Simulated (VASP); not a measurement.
**AlGaN$_{2}$ (distorted ordered alloy on zincblende lattice): one PBE single-point calculation in two programs**

```
Al Ga N
1.0
     1.56170    0.88350    4.87130
    -1.61890    0.90050    4.88590
    -0.01390   -1.79220    4.88000
Al Ga N
1 1 2
Direct
  0.97930 0.03750 0.98880
  0.45850 0.49670 0.52860
  0.35530 0.39280 0.36960
  0.83440 0.86960 0.93250
```

Each program uses its own PAW datasets. VASP's cell holds 26 valence electrons and the unnamed code's 26. The unnamed code's stress includes a Pulay correction; VASP's doesn't.

Cutoffs: 520 eV in VASP, 420 eV in the unnamed code. k meshes: 8×8×8 and 8×8×8.

|  | VASP | unnamed code |
| --- | --- | --- |
| gap between bands v and c on the k mesh | 2.72 eV | 2.71 eV |
| least direct gap on the k mesh | 2.72 eV | 2.71 eV |
| pressure | 17.9 GPa | 18.1 GPa |
| largest force | 3.52 eV/Å | 3.56 eV/Å |

Forces (eV/Å), VASP:

```csv
atom,Fx,Fy,Fz
Al,0.452,-0.825,-0.500
Ga,0.011,-0.747,3.440
N,-0.379,0.502,-1.860
N,-0.084,1.069,-1.080
```

unnamed code:

| atom | Fx | Fy | Fz |
| --- | --- | --- | --- |
| Al | 0.452 | -0.823 | -0.499 |
| Ga | 0.012 | -0.765 | 3.480 |
| N | -0.379 | 0.505 | -1.899 |
| N | -0.085 | 1.084 | -1.082 |

Run time: the PBE single point behind this (4 atoms in its input) needed 10 min of wall time on one MPI rank of Intel Xeon Platinum 8488C. The command was `mpirun -np 1 vasp_std`. The host was shared, so the time is rough.
